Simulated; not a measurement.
# Fermi-contact shifts in MgCrF6

How far does Cr shift the 19F and 25Mg resonances of MgCrF6 at 298 K?

Main program and level: unnamed code; DFT, PBEsol+U, plane-wave PAW, default files (PAW set soft_2), collinear spin, scalar-relativistic.

### 1. The starting structure

The cell holds 16 atoms: 2 Cr, 2 Mg and 12 F. Its edges and angles: a = 10.485 Å, b = 5.243 Å, c = 5.671 Å, α = 62.5°, β = 62.5°, γ = 60.0°.

The cell is a computed entry of the Materials Project; it need not be the form that is stable at ambient conditions. The run's cell holds 16 atoms, a multiple of the primitive cell, so that one ion can be reversed against another. The atoms were relaxed beforehand at this level of theory at fixed cell, with all moments parallel.

### 2. Saturated spin state

The hyperfine field is read from the state with all Cr moments parallel, which stands for the saturated paramagnet. A Hubbard U holds the open shell closer to the ion than the plain functional does, which changes how much spin reaches the ligands.

Contents of input.yaml:

```yaml
crystal:
  lattice:
    - [-5.24257566, 9.0804074, 0.0]
    - [-5.24257566, 0.0, 0.0]
    - [-2.62128783, 1.51340123, 4.79547208]
  atoms:
    - { symbol: Cr, position: [0.0045038854, 0.0010189806, 0.9811445268], spin: 2.0 }
    - { symbol: Cr, position: [0.5045038854, 0.0010189806, 0.9811445268], spin: 2.0 }
    - { symbol: Mg, position: [0.3370484333, 0.6689799503, 0.983026699] }
    - { symbol: Mg, position: [0.8370484333, 0.6689799503, 0.983026699] }
    - { symbol: F, position: [0.3961341676, 0.0438587793, 0.7755995397] }
    - { symbol: F, position: [0.8961341676, 0.0438587793, 0.7755995397] }
    - { symbol: F, position: [0.3339677241, 0.2405572704, 0.1959216664] }
    - { symbol: F, position: [0.8339677241, 0.2405572704, 0.1959216664] }
    - { symbol: F, position: [0.4489048956, 0.6646674598, 0.1975138403] }
    - { symbol: F, position: [0.9489048956, 0.6646674598, 0.1975138403] }
    - { symbol: F, position: [0.1249309709, 0.9043027343, 0.1894651174] }
    - { symbol: F, position: [0.6249309709, 0.9043027343, 0.1894651174] }
    - { symbol: F, position: [0.0194766829, 0.3835794086, 0.7680556767] }
    - { symbol: F, position: [0.5194766829, 0.3835794086, 0.7680556767] }
    - { symbol: F, position: [0.1921767401, 0.8073224167, 0.7664119338] }
    - { symbol: F, position: [0.6921767401, 0.8073224167, 0.7664119338] }
magnetization:
  spin_polarized: true
kpoints:
  mp_grid: { grid: [3, 5, 5] }
scf:
  lower_state_search: "off"
  occupations: { method: fermi_dirac, width: 0.02 }
hamiltonian:
  xc: pbesol
  hubbard: [{ species: Cr, l: d, u_eff: 4.5 }]
output:
  efg:
    contact_densities: true
    quadrupole_moments_barn: { Cr: -0.15, Mg: 0.1994 }
  forces: false
  write_density: true
  write_potential: true
  elf: true
  volumetric_format: npy
```

Run with:

```sh
$ dft run input.yaml --threads 4 --pin off --max-ram 8192MiB --backend cpu --events-out ev --progress --plain --runs-dir out
```

Numbers of over 12 decimals in the logs are rounded to 6 here.

Output:

```text
[a pick of lines, long numbers rounded; other set-up, energy and force rows are left out]
Functional definition: PBEsol
Crystal: 16 atoms, lattice volume = 228.287 Å³
Basis set: ecut = 420 eV, 4489 PW (Γ)
Symmetry: 2 space group operations
Magnetic group: BNS 1.1 (UNI 1), of the structure as read, at distance tolerance 6.1e-5 Å
k-points: 38 of 75 (time reversal used)
Functional: x = pbesol(κ = 0.804, μ = 0.123457), c = pbesol(β = 0.046)
SCF iter   1: F=—  HF=-20137.607012 eV  |F-HF|=—  |Δ(HF+E_count)|=         —  Δρ=1.01e-1 (↑1.01e-1 ↓7.00e-2)  dr2=7.08e1  dr2_m=8.47e-1  M=4.000 μB ∫|m|=5.677 μB  β_m=1.00  ethr=3.10e-3  ⟨swp⟩=6.0  Hψ=24702  notcnv=0  defer=32
preconditioner: auto → none  [metal: Δε(μ)=0.014 eV  Ē_g=13.982 eV  σ=0.020 eV  W_gap=0.18  n_scr=56 (ndim 8)  ℏωp=24.6 eV  f_vac=0.238  D(μ)=13.84/eV (n_scr^D=134)  sad-step TF]
SCF iter   2: F=—  HF=-20130.787518 eV  |F-HF|=—  |Δ(HF+E_count)|=    6.82e0  Δρ=3.55e-2 (↑3.55e-2 ↓2.63e-2)  dr2=6.51e0  dr2_m=2.32e-1  M=4.000 μB ∫|m|=5.224 μB  β_m=1.00  ethr=3.10e-3  ⟨swp⟩=3.0  Hψ=13217  notcnv=0  defer=839
preconditioner: auto → Resta (q_TF=auto, 2.490 Å⁻¹)  ε∞=3.6  [insulator: Δε(μ)=0.064 eV  Ē_g=15.305 eV  σ=0.020 eV  W_gap=0.67  n_scr=56 (ndim 8)  ℏωp=24.6 eV  f_vac=0.231  D(μ)=4.97/eV (n_scr^D=28)  ε∞_Penn≈3.6]
SCF iter   3: F=—  HF=-20131.255433 eV  |F-HF|=—  |Δ(HF+E_count)|=   4.68e-1  Δρ=2.08e-2 (↑2.08e-2 ↓1.97e-2)  dr2=3.37e0  dr2_m=9.26e-3  M=4.000 μB ∫|m|=5.231 μB  β_m=1.00  ethr=3.10e-3  ⟨swp⟩=2.0  Hψ=9152  notcnv=0  defer=839
SCF iter   4: F=—  HF=-20131.595116 eV  |F-HF|=—  |Δ(HF+E_count)|=   3.40e-1  Δρ=2.14e-2 (↑2.14e-2 ↓1.20e-2)  dr2=2.16e0  dr2_m=5.85e-2  M=4.000 μB ∫|m|=5.472 μB  β_m=1.00  ethr=2.55e-3  ⟨swp⟩=3.3  Hψ=12416  notcnv=0  defer=839
SCF iter   5: F=—  HF=-20131.443726 eV  |F-HF|=—  |Δ(HF+E_count)|=   1.51e-1  Δρ=6.77e-3 (↑6.77e-3 ↓3.57e-3)  dr2=1.63e-1  dr2_m=2.03e-2  M=4.000 μB ∫|m|=5.152 μB  β_m=0.30  ethr=1.63e-3  ⟨swp⟩=2.8  Hψ=14268  notcnv=0  defer=912
SCF iter   6: F=—  HF=-20131.686964 eV  |F-HF|=—  |Δ(HF+E_count)|=   2.43e-1  Δρ=7.70e-3 (↑7.70e-3 ↓1.78e-3)  dr2=1.91e-1  dr2_m=2.64e-2  M=4.000 μB ∫|m|=5.038 μB  β_m=0.30  ethr=1.23e-4  ⟨swp⟩=2.0  Hψ=10868  notcnv=0  defer=912
SCF iter   7: F=—  HF=-20131.803571 eV  |F-HF|=—  |Δ(HF+E_count)|=   1.17e-1  Δρ=5.29e-3 (↑5.29e-3 ↓1.16e-3)  dr2=6.99e-2  dr2_m=1.76e-2  M=4.000 μB ∫|m|=4.982 μB  β_m=0.30  ethr=1.23e-4  ⟨swp⟩=2.0  Hψ=7427  notcnv=0  defer=912
SCF iter   8: F=—  HF=-20131.863122 eV  |F-HF|=—  |Δ(HF+E_count)|=   5.96e-2  Δρ=3.08e-3 (↑3.08e-3 ↓1.61e-3)  dr2=8.23e-3  dr2_m=1.10e-2  M=4.000 μB ∫|m|=4.944 μB  β_m=0.30  ethr=5.30e-5  ⟨swp⟩=2.0  Hψ=8316  notcnv=0  defer=912
SCF iter   9: F=—  HF=-20131.896976 eV  |F-HF|=—  |Δ(HF+E_count)|=   3.39e-2  Δρ=2.86e-3 (↑2.86e-3 ↓1.33e-3)  dr2=7.37e-3  dr2_m=8.99e-3  M=4.000 μB ∫|m|=4.897 μB  β_m=0.30  ethr=6.24e-6  ⟨swp⟩=2.2  Hψ=8722  notcnv=0  defer=912
SCF iter  10: F=—  HF=-20131.915408 eV  |F-HF|=—  |Δ(HF+E_count)|=   1.84e-2  Δρ=2.08e-3 (↑2.08e-3 ↓1.56e-3)  dr2=1.61e-3  dr2_m=6.67e-3  M=4.000 μB ∫|m|=4.862 μB  β_m=0.65  ethr=5.58e-6  ⟨swp⟩=2.1  Hψ=9707  notcnv=0  defer=912
[...]
SCF iter  13: F=—  HF=-20131.947292 eV  |F-HF|=—  |Δ(HF+E_count)|=   1.68e-3  Δρ=3.91e-4 (↑3.91e-4 ↓2.29e-4)  dr2=4.09e-4  dr2_m=6.77e-5  M=4.000 μB ∫|m|=4.649 μB  β_m=0.90  ethr=5.96e-7  ⟨swp⟩=2.0  Hψ=11567  notcnv=0  defer=912
SCF iter  14: F=—  HF=-20131.947796 eV  |F-HF|=—  |Δ(HF+E_count)|=   5.04e-4  Δρ=3.36e-4 (↑3.36e-4 ↓2.21e-4)  dr2=2.74e-4  dr2_m=4.10e-5  M=4.000 μB ∫|m|=4.641 μB  β_m=0.95  ethr=3.10e-7  ⟨swp⟩=2.0  Hψ=9826  notcnv=0  defer=912
SCF iter  15: F=—  HF=-20131.948298 eV  |F-HF|=—  |Δ(HF+E_count)|=   5.02e-4  Δρ=3.25e-4 (↑3.25e-4 ↓1.81e-4)  dr2=2.79e-4  dr2_m=4.01e-5  M=4.000 μB ∫|m|=4.637 μB  β_m=0.51  ethr=2.07e-7  ⟨swp⟩=2.0  Hψ=9804  notcnv=0  defer=912
SCF iter  16: F=—  HF=-20131.948955 eV  |F-HF|=—  |Δ(HF+E_count)|=   6.57e-4  Δρ=2.58e-4 (↑2.58e-4 ↓1.42e-4)  dr2=1.55e-4  dr2_m=2.45e-5  M=4.000 μB ∫|m|=4.637 μB  β_m=0.53  ethr=2.07e-7  ⟨swp⟩=2.0  Hψ=10315  notcnv=0  defer=912
SCF iter  17: F=—  HF=-20131.949818 eV  |F-HF|=—  |Δ(HF+E_count)|=   8.63e-4  Δρ=1.20e-4 (↑1.20e-4 ↓5.93e-5)  dr2=2.10e-5  dr2_m=7.96e-6  M=4.000 μB ∫|m|=4.631 μB  β_m=0.69  ethr=1.17e-7  ⟨swp⟩=2.5  Hψ=12277  notcnv=0  defer=912
SCF iter  18: F=—  HF=-20131.950107 eV  |F-HF|=—  |Δ(HF+E_count)|=   2.88e-4  Δρ=7.75e-5 (↑7.75e-5 ↓3.66e-5)  dr2=5.50e-6  dr2_m=3.81e-6  M=4.000 μB ∫|m|=4.628 μB  β_m=0.84  ethr=1.59e-8  ⟨swp⟩=2.5  Hψ=12461  notcnv=0  defer=912
SCF iter  19: F=—  HF=-20131.950131 eV  |F-HF|=—  |Δ(HF+E_count)|=   2.40e-5  Δρ=4.15e-5 (↑4.15e-5 ↓2.98e-5)  dr2=5.58e-6  dr2_m=3.71e-7  M=4.000 μB ∫|m|=4.629 μB  β_m=0.77  ethr=4.17e-9  ⟨swp⟩=2.0  Hψ=10466  notcnv=0  defer=912
SCF iter  20: F=—  HF=-20131.950134 eV  |F-HF|=—  |Δ(HF+E_count)|=   3.30e-6  Δρ=1.29e-5 (↑1.29e-5 ↓2.91e-6)  dr2=1.19e-7  dr2_m=1.05e-7  M=4.000 μB ∫|m|=4.628 μB  β_m=0.88  ethr=4.17e-9  ⟨swp⟩=2.0  Hψ=10439  notcnv=0  defer=912
SCF iter  21: F=—  HF=-20131.950134 eV  |F-HF|=—  |Δ(HF+E_count)|=   2.76e-7  Δρ=7.58e-6 (↑7.58e-6 ↓5.98e-6)  dr2=9.65e-8  dr2_m=4.67e-8  M=4.000 μB ∫|m|=4.628 μB  β_m=0.86  ethr=7.58e-11  ⟨swp⟩=11.7  Hψ=27624  notcnv=0
SCF iter  22: F=-20131.950134 eV  HF=-20131.950134 eV  |F-HF|=2.90e-8  |Δ(HF+E_count)|=   1.66e-7  Δρ=3.74e-6 (↑3.74e-6 ↓2.71e-6)  dr2=4.73e-8  dr2_m=4.64e-9  M=4.000 μB ∫|m|=4.628 μB  ethr=7.31e-11  ⟨swp⟩=2.9  Hψ=13126  notcnv=0
SCF 1 converged in 22 iterations: F = -20131.950134 eV  dr2 = 4.73e-8
SCF converged after 22 iterations
Magnetization: 4.0000 μB (68.0000 up, 64.0000 down)
Absolute magnetization: 4.6501 μB (∫|ρ↑−ρ↓|, with the PAW one-centre terms)
Per-site moments (μB) at R_I (Å): [(1.671148, 0.751142), (1.671148, 0.751142), (0.00175772, 0.827402), (0.00175772, 0.827402), (-0.00221615, 0.763673), (-0.00221615, 0.763673), (-0.012015, 0.762054), (-0.012015, 0.762054), (-0.022435, 0.751748), (-0.022435, 0.751748), (-0.00241975, 0.764196), (-0.00241975, 0.764196), (-0.011787, 0.761310), (-0.011787, 0.761310), (-0.022482, 0.751142), (-0.022482, 0.751142)]
Free energy (F): -20131.950134 eV
Fermi energy:    0.931250 eV
--- PAW observables at the nuclei: V_zz in 10²¹ V/m², potentials from the cell's mean, atoms counted from 1 ---
  atom   1  Cr V_zz =   +10.186512   η = 0.6470   by run symmetry: allowed   C_q = -36.9463 MHz
            electrostatic potential = -2847.171888 V   contact ρ = 76149.854820 e/Å³   contact ρ_s (e/Å³): all electrons -1.813663, valence +2.424106
  atom   2  Cr V_zz =   +10.186512   η = 0.6470   by run symmetry: allowed   C_q = -36.9463 MHz
            electrostatic potential = -2847.171888 V   contact ρ = 76149.854820 e/Å³   contact ρ_s (e/Å³): all electrons -1.813663, valence +2.424106
  atom   3  Mg V_zz =    +0.910416   η = 0.5765   by run symmetry: allowed   C_q = +4.3895 MHz
            electrostatic potential = -1097.164971 V   contact ρ = 7760.864249 e/Å³   contact ρ_s (e/Å³): all electrons +0.124372, valence +0.122330
  atom   4  Mg V_zz =    +0.910416   η = 0.5765   by run symmetry: allowed   C_q = +4.3895 MHz
            electrostatic potential = -1097.164971 V   contact ρ = 7760.864249 e/Å³   contact ρ_s (e/Å³): all electrons +0.124372, valence +0.122330
  atom   5  F  V_zz =   +10.133816   η = 0.2444   by run symmetry: allowed
            electrostatic potential = -732.915992 V   contact ρ = 3109.856897 e/Å³   contact ρ_s (e/Å³): all electrons -0.012650, valence -0.017037
  atom   6  F  V_zz =   +10.133816   η = 0.2444   by run symmetry: allowed
            electrostatic potential = -732.915992 V   contact ρ = 3109.856897 e/Å³   contact ρ_s (e/Å³): all electrons -0.012650, valence -0.017037
  atom   7  F  V_zz =   +10.498665   η = 0.4390   by run symmetry: allowed
            electrostatic potential = -732.813881 V   contact ρ = 3109.902289 e/Å³   contact ρ_s (e/Å³): all electrons +0.002057, valence -0.021431
  atom   8  F  V_zz =   +10.498665   η = 0.4390   by run symmetry: allowed
            electrostatic potential = -732.813881 V   contact ρ = 3109.902289 e/Å³   contact ρ_s (e/Å³): all electrons +0.002057, valence -0.021431
  atom   9  F  V_zz =    +9.322492   η = 0.3834   by run symmetry: allowed
            electrostatic potential = -732.516124 V   contact ρ = 3110.163765 e/Å³   contact ρ_s (e/Å³): all electrons -0.000118, valence -0.044350
  atom  10  F  V_zz =    +9.322492   η = 0.3834   by run symmetry: allowed
            electrostatic potential = -732.516124 V   contact ρ = 3110.163765 e/Å³   contact ρ_s (e/Å³): all electrons -0.000118, valence -0.044350
  atom  11  F  V_zz =   +10.118138   η = 0.2522   by run symmetry: allowed
            electrostatic potential = -732.913289 V   contact ρ = 3109.840728 e/Å³   contact ρ_s (e/Å³): all electrons -0.013005, valence -0.017887
  atom  12  F  V_zz =   +10.118138   η = 0.2522   by run symmetry: allowed
            electrostatic potential = -732.913289 V   contact ρ = 3109.840728 e/Å³   contact ρ_s (e/Å³): all electrons -0.013005, valence -0.017887
  atom  13  F  V_zz =   +10.507557   η = 0.4545   by run symmetry: allowed
            electrostatic potential = -732.805924 V   contact ρ = 3109.912664 e/Å³   contact ρ_s (e/Å³): all electrons +0.001414, valence -0.021600
  atom  14  F  V_zz =   +10.507557   η = 0.4545   by run symmetry: allowed
            electrostatic potential = -732.805924 V   contact ρ = 3109.912664 e/Å³   contact ρ_s (e/Å³): all electrons +0.001414, valence -0.021600
  atom  15  F  V_zz =    +9.310907   η = 0.4147   by run symmetry: allowed
            electrostatic potential = -732.511569 V   contact ρ = 3110.176027 e/Å³   contact ρ_s (e/Å³): all electrons -0.002212, valence -0.046584
  atom  16  F  V_zz =    +9.310907   η = 0.4147   by run symmetry: allowed
            electrostatic potential = -732.511569 V   contact ρ = 3110.176027 e/Å³   contact ρ_s (e/Å³): all electrons -0.002212, valence -0.046584
--- Band table (eV; the first three rows and the last of 76) ---
  k-point 0 ↑: bands = ["-72.6181", "-72.6180", "-71.2669", "-71.2667", "-44.2750", "-44.2749", "-44.0091", "-44.0090", "-43.7687", "-43.7687", "-38.2327", "-38.2326", "-38.2218", "-38.2217", "-38.2145", "-38.2142", "-21.2526", "-21.0830", "-20.8101", "-20.7109", "-20.5217", "-20.4827", "-20.3401", "-20.3230", "-20.2762", "-20.2455", "-20.2155", "-20.1846", "-4.9885", "-4.9561", "-4.7897", "-4.6493", "-4.1614", "-4.0 [...]
  k-point 1 ↑: bands = ["-72.6181", "-72.6180", "-71.2670", "-71.2667", "-44.2750", "-44.2749", "-44.0091", "-44.0090", "-43.7687", "-43.7687", "-38.2327", "-38.2326", "-38.2218", "-38.2217", "-38.2145", "-38.2142", "-21.2352", "-21.0802", "-20.8016", "-20.7154", "-20.5300", "-20.4872", "-20.3367", "-20.3254", "-20.2693", "-20.2562", "-20.2248", "-20.1913", "-4.9483", "-4.9358", "-4.7755", "-4.6381", "-4.1522", "-4.0 [...]
  k-point 2 ↑: bands = ["-72.6181", "-72.6180", "-71.2673", "-71.2668", "-44.2750", "-44.2749", "-44.0091", "-44.0090", "-43.7687", "-43.7687", "-38.2327", "-38.2326", "-38.2218", "-38.2218", "-38.2145", "-38.2142", "-21.2054", "-21.0750", "-20.7883", "-20.7237", "-20.5431", "-20.4943", "-20.3311", "-20.3260", "-20.2795", "-20.2607", "-20.2412", "-20.1968", "-4.9043", "-4.8947", "-4.7525", "-4.6437", "-4.1072", "-4.0 [...]
  k-point 37 ↓: bands = ["-71.2637", "-71.2636", "-70.4161", "-70.4161", "-42.5786", "-42.5786", "-41.8089", "-41.8089", "-41.2235", "-41.2235", "-38.2300", "-38.2300", "-38.2195", "-38.2195", "-38.2123", "-38.2121", "-21.1691", "-21.1420", "-20.7579", "-20.7487", "-20.5489", "-20.5060", "-20.3211", "-20.3119", "-20.2590", "-20.2511", "-20.2070", "-20.1859", "-3.9684", "-3.8963", "-3.8119", "-3.6651", "-3.5668", "-3. [...]
Occupation matrices written to <dir>
```

Elapsed: 51 s, on 4 threads of Intel Xeon Platinum 8488C (Sapphire Rapids), shared host; peak memory 1.6 GiB; 3.3 min of CPU time.

The cell holds 4.00 μB on 2 Cr, so S = 1.00. The contact field is B = (2μ₀/3) μB ρ_s, 7.769 T for 1 e/Å³, and A_iso = γB/(2πS) sums over all ions. The valence part leaves out the polarisation of the shells that the files keep in the core (H has none; for Li and Na most or all inner electrons count as valence):

| site | atom | atoms in cell | links to Cr | field (T) | valence part (T) | A_iso (MHz) |
| --- | --- | --- | --- | --- | --- | --- |
| F(1) | 5 | 2 | bonded to 1 Cr at 1.85 Å | -0.0983 | -0.132 | -3.94 |
| F(2) | 7 | 2 | bonded to 1 Cr at 1.85 Å | 0.0160 | -0.167 | 0.640 |
| F(3) | 9 | 2 | bonded to 1 Cr at 1.82 Å | -9.2e-4 | -0.345 | -0.0367 |
| F(4) | 11 | 2 | bonded to 1 Cr at 1.85 Å | -0.101 | -0.139 | -4.05 |
| F(5) | 13 | 2 | bonded to 1 Cr at 1.85 Å | 0.0110 | -0.168 | 0.440 |
| F(6) | 15 | 2 | bonded to 1 Cr at 1.82 Å | -0.0172 | -0.362 | -0.689 |
| Mg | 3 | 2 | 3 Cr through links of 103° (6) | 0.966 | 0.950 | -2.52 |

Spin density in the ac plane at fractional y = 0.001, with atoms of Cr and F within 0.2 Å of it.

Ten even steps from '_' (0.0 e/Å³) to '@' (2.8 e/Å³), each cell a mean:
```
@@++______________________..##%%::______________________==
----________________________::==::________________________
__..__________________________....________________________
__________________________________________________________
__________________________________________________________
__________________________________________________________
__________________________________________________________
__________________________________________________________
__________________________________________________________
__________________________________________________________
__________________________________________________________
__________________________________________________________
__________________________..____________________________..
::________________________::==..______________________..==
@@::______________________--@@**..____________________..**
```
Columns run along a (10.5 Å), rows up along c (5.7 Å). Atoms in or near the plane, at fractional coordinates: Cr at (0.00, 0.98), Cr at (0.50, 0.98), F at (0.40, 0.78), F at (0.90, 0.78).

[end of part 1 of 2]

[Logs are printed without paths, hosts, clocks, repeated set-up lines and the standing remarks that a program may print on its own settings, such as how far it seeks lower states.]

[Hosts, paths, dates, database ids (printed as entryN), source tags and the programs' standing remarks are cut or masked in the printed files.]
